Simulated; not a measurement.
input.yaml

```yaml
crystal:
  lattice:
    - [0.0, 2.4251754294, 2.4251754294]
    - [2.4251754294, 0.0, 2.4251754294]
    - [2.4251754294, 2.4251754294, 0.0]
  atoms:
    - { symbol: Co, position: [0.125, 0.125, 0.125], spin: 0.349 }
    - { symbol: Co, position: [0.875, 0.875, 0.875], spin: 0.349 }
hamiltonian:
  xc: pbesol
  pseudopotentials:
    kind: paw
    paw:
      Co: "pseudopotentials/Co.paw"
basis:
  ecutwfc: 420
  fft_grid_basis: typed
kpoints:
  mp_grid: { grid: [18, 18, 18], shift: [0, 0, 0] }
magnetization:
  spin_polarized: true
scf:
  occupations: { method: fermi_dirac, width: 0.05 }
```

and its output:

```
Warning: the record states the generating functional pbe (its physics header spells it `PBE`), which answers neither for hamiltonian.xc's functional nor for the pbesol family's — results may be inconsistent (PPs are generated against a specific XC)
Engine: dft, aarch64-unknown-linux-gnu
Pseudopotentials: kind: paw
Pseudopotential: Co, paw, valence charge 17, recommended cutoff 420 eV (normal) 
Functional definition: PBEsol
  exchange = pbesol_x
  correlation = pbesol_c
Crystal: 2 atoms, lattice volume = 28.527 Å³
Basis set: ecut = 420 eV, 537 PW (Γ)
Bands: 22, of which v1, the nominal top of the filled ones, is band 17 counted from 1 (16 counted from 0)
Symmetry: 48 space group operations
Space group: Fd-3m (ITA 227), of the structure as read, at distance tolerance 3.1e-5 Å
Magnetic group: BNS 227.128 (UNI 1630), of the structure as read, at distance tolerance 3.1e-5 Å
k-points: 195 of 5832
Non-local potential: Co, projectors of the file, l = 0: 3, l = 1: 2, l = 2: 3, l = 3: 1
PAW form: soft (Blöchl's): semilocal exchange-correlation on the pseudo side does not see the compensation charge
PAW frozen core: Co, regenerated for the run's functional, and the local potential with it (the file was generated under x = pbe(κ = 0.804, μ = 0.2195149727645171), c = pbe(β = 0.06672455060314922))
PAW one-centre angular grid: Co, 590 points (default); XC on 64 Gauss nodes
Initial density: superposition of atomic densities (chi_scale 0.1, normalization cell)
Starting moments: Σ|m| = 0.698 μB on 2 of 2 sites
Initial wavefunctions: pseudopotential atomic-orbital guess
Functional: x = pbesol(κ = 0.804, μ = 0.12345679012345678), c = pbesol(β = 0.046)
SCF iter   1: F=—  HF=-10181.234562 eV  |F-HF|=—  |Δ(HF+E_count)|=         —  Δρ=6.97e-2 (↑6.97e-2 ↓2.91e-2)  dr2=1.15e0  dr2_m=1.84e-1  M=0.224 μB ∫|m|=0.231 μB  β_m=0.30  ethr=3.10e-3  ⟨swp⟩=5.6  Hψ=33510  notcnv=0
Mixer restart at iter 1: flushing history
spin=Collinear: Kerker preconditioning applied to the charge; magnetization (m = ρ↑ − ρ↓) channel mixes plain (no charge-response kernel on spin).
SCF iter   2: F=—  HF=-10181.108551 eV  |F-HF|=—  |Δ(HF+E_count)|=   1.26e-1  Δρ=1.96e-2 (↑1.84e-2 ↓1.96e-2)  dr2=1.91e-1  dr2_m=3.43e-2  M=0.326 μB ∫|m|=0.332 μB  β_m=0.34  ethr=3.10e-3  ⟨swp⟩=2.5  Hψ=15132  notcnv=0
SCF iter   3: F=—  HF=-10181.914904 eV  |F-HF|=—  |Δ(HF+E_count)|=   8.06e-1  Δρ=1.65e-2 (↑1.23e-2 ↓1.65e-2)  dr2=2.32e-1  dr2_m=2.33e-3  M=0.393 μB ∫|m|=0.400 μB  β_m=0.67  ethr=5.63e-4  ⟨swp⟩=2.0  Hψ=9974  notcnv=0
SCF iter   4: F=—  HF=-10183.079999 eV  |F-HF|=—  |Δ(HF+E_count)|=    1.17e0  Δρ=2.66e-2 (↑2.66e-2 ↓6.68e-3)  dr2=2.74e-1  dr2_m=3.66e-2  M=0.606 μB ∫|m|=0.617 μB  β_m=0.38  ethr=5.63e-4  ⟨swp⟩=2.3  Hψ=14173  notcnv=0
SCF iter   5: F=—  HF=-10183.026156 eV  |F-HF|=—  |Δ(HF+E_count)|=   5.38e-2  Δρ=6.47e-3 (↑6.41e-3 ↓6.47e-3)  dr2=4.01e-2  dr2_m=2.85e-4  M=0.562 μB ∫|m|=0.579 μB  β_m=0.66  ethr=5.63e-4  ⟨swp⟩=2.0  Hψ=13607  notcnv=0
SCF iter   6: F=—  HF=-10183.101419 eV  |F-HF|=—  |Δ(HF+E_count)|=   7.53e-2  Δρ=3.78e-3 (↑3.30e-3 ↓3.78e-3)  dr2=6.41e-3  dr2_m=1.99e-5  M=0.699 μB ∫|m|=0.723 μB  β_m=0.83  ethr=1.18e-4  ⟨swp⟩=2.8  Hψ=15317  notcnv=0
SCF iter   7: F=—  HF=-10183.114630 eV  |F-HF|=—  |Δ(HF+E_count)|=   1.32e-2  Δρ=1.02e-3 (↑8.99e-4 ↓1.02e-3)  dr2=5.87e-4  dr2_m=1.37e-6  M=0.678 μB ∫|m|=0.702 μB  β_m=0.91  ethr=1.88e-5  ⟨swp⟩=2.0  Hψ=16044  notcnv=0
SCF iter   8: F=—  HF=-10183.114950 eV  |F-HF|=—  |Δ(HF+E_count)|=   3.20e-4  Δρ=6.41e-4 (↑6.41e-4 ↓1.94e-4)  dr2=4.32e-5  dr2_m=3.53e-5  M=0.681 μB ∫|m|=0.705 μB  β_m=0.96  ethr=1.73e-6  ⟨swp⟩=2.0  Hψ=15303  notcnv=0
SCF iter   9: F=—  HF=-10183.114950 eV  |F-HF|=—  |Δ(HF+E_count)|=   6.52e-7  Δρ=1.49e-4 (↑5.21e-5 ↓1.49e-4)  dr2=2.05e-6  dr2_m=2.31e-6  M=0.683 μB ∫|m|=0.707 μB  β_m=0.95  ethr=1.27e-7  ⟨swp⟩=1.9  Hψ=12910  notcnv=0
SCF iter  10: F=—  HF=-10183.114951 eV  |F-HF|=—  |Δ(HF+E_count)|=   2.50e-7  Δρ=1.15e-4 (↑1.15e-4 ↓6.35e-5)  dr2=6.70e-7  dr2_m=2.05e-6  M=0.684 μB ∫|m|=0.708 μB  β_m=0.97  ethr=6.04e-9  ⟨swp⟩=2.1  Hψ=12557  notcnv=0
SCF iter  11: F=—  HF=-10183.114951 eV  |F-HF|=—  |Δ(HF+E_count)|=   7.18e-8  Δρ=1.13e-5 (↑9.51e-6 ↓1.13e-5)  dr2=2.25e-8  dr2_m=1.84e-8  M=0.685 μB ∫|m|=0.710 μB  β_m=0.99  ethr=1.97e-9  ⟨swp⟩=2.5  Hψ=14117  notcnv=0
SCF iter  12: F=—  HF=-10183.114951 eV  |F-HF|=—  |Δ(HF+E_count)|=   1.52e-8  Δρ=1.77e-6 (↑1.77e-6 ↓1.03e-6)  dr2=1.32e-9  dr2_m=1.28e-10  M=0.685 μB ∫|m|=0.709 μB  β_m=0.99  ethr=6.61e-11  ⟨swp⟩=2.2  Hψ=12442  notcnv=0
SCF iter  13: F=-10183.114951 eV  HF=-10183.114951 eV  |F-HF|=5.46e-12  |Δ(HF+E_count)|=  5.09e-10  Δρ=1.67e-7 (↑1.50e-7 ↓1.67e-7)  dr2=1.02e-11  dr2_m=8.02e-14  M=0.685 μB ∫|m|=0.709 μB  ethr=3.89e-12  ⟨swp⟩=1.0  Hψ=22193  notcnv=0
SCF 1 converged in 13 iterations: F = -10183.114951 eV  dr2 = 1.02e-11
Initial density: read from a saved state, or passed on in memory by an earlier SCF of this step, an earlier step, the calling program or the single point that the run made first
Starting moments: Σ|m| = 0.698 μB on 2 of 2 sites; this step starts from the density that it was given
Initial wavefunctions: those read from a saved state, or passed on in memory by an earlier step or the calling program
iter 1 solved again at ethr=1.00e-12 eV; its pass at ethr=2.94e-6 eV (dr2=1.03e-11 eV) is discarded
SCF iter   1: F=—  HF=-10183.114951 eV  |F-HF|=—  |Δ(HF+E_count)|=         —  Δρ=1.70e-7 (↑1.50e-7 ↓1.70e-7)  dr2=1.03e-11  dr2_m=9.00e-14  M=0.685 μB ∫|m|=0.709 μB  ethr=1.00e-12  ⟨swp⟩=1.0  Hψ=44470  notcnv=0
spin=Collinear: Kerker preconditioning applied to the charge; magnetization (m = ρ↑ − ρ↓) channel mixes plain (no charge-response kernel on spin).
SCF iter   2: F=—  HF=-10183.133327 eV  |F-HF|=—  |Δ(HF+E_count)|=   1.84e-2  Δρ=5.01e-2 (↑5.01e-2 ↓1.38e-2)  dr2=6.03e-1  dr2_m=1.09e-1  M=2.646 μB ∫|m|=2.753 μB  ethr=2.94e-6  ⟨swp⟩=1.0  Hψ=49321  notcnv=0
SCF iter   3: F=—  HF=-10183.102215 eV  |F-HF|=—  |Δ(HF+E_count)|=   3.11e-2  Δρ=1.37e-2 (↑1.37e-2 ↓7.96e-3)  dr2=6.88e-3  dr2_m=3.02e-2  M=1.204 μB ∫|m|=1.250 μB  ethr=4.22e-6  ⟨swp⟩=1.0  Hψ=28481  notcnv=0
SCF iter   4: F=—  HF=-10183.114973 eV  |F-HF|=—  |Δ(HF+E_count)|=   1.28e-2  Δρ=7.02e-4 (↑7.02e-4 ↓3.82e-4)  dr2=1.42e-4  dr2_m=1.41e-5  M=0.676 μB ∫|m|=0.700 μB  ethr=2.94e-6  ⟨swp⟩=1.0  Hψ=24387  notcnv=0
an SCF towards Hund's moment on open shells that bore less, with the run's symmetry operations kept, reached no lower state that the run goes on to. This is no proof of a minimum
SCF converged after 13 iterations
Magnetization: 0.6849 μB (17.3424 up, 16.6576 down)
Absolute magnetization: 0.7099 μB (∫|ρ↑−ρ↓|, with the PAW one-centre terms)
Spin contamination: 0.0030 ħ² per cell (⟨S²⟩ above its minimum at these occupations)
Per-site moments (μB) at R_I (Å): [(0.3374846827477872, 0.8663587063288716), (0.33748468274778737, 0.8663587063288716)]
Free energy (F): -10183.114951 eV
Harris-Foulkes:  -10183.114951 eV  (|F-HF|=5.46e-12)
Internal energy: -10183.083387 eV  (E = F + TS)
E sigma→0 (E₀):  -10183.099169 eV
Entropy (-TS):   -0.031564 eV (-15.782 meV/atom)
Fermi energy:    13.025274 eV
--- Per-component energies (eV) ---
  E_band       = -681.822753
  E_kinetic    = 914.393322
  E_local      = -7096.069979  (includes V_loc(G=0)·N_el)
  E_nonlocal   = 916.842205
  E_hartree    = 2989.158026
  E_xc         = -314.141326
  E_vxc        = -407.244151  (∫ρ·V_xc dr)
  E_paw        = -2971.884833  (= ΣΔE_a)
  E_vpaw       = -988.060542  (= ΣTr[D̂ρ^β])
  E_aug_tail   = 0.000141  (compensation charges beyond the density's cutoff)
  E_ewald      = -4621.757782
  E_core_change = 0.376838  (= ΣΔE_core)
  E_smearing   = -0.031564  (= −TS)
  E_closure    = 0.000000  (closes the sum)
  Σ components = -10183.114951   (vs F -10183.114951, Δ=0.00e0)
```

Launched by

```sh
dft run input.yaml --threads 2 --pin off --max-ram 5120MiB --backend cpu --events-out ev --progress --plain --runs-dir out
```

On 2 threads of Arm Neoverse V2 (shared host) this took about 29 s of wall time and 55 s of CPU time.
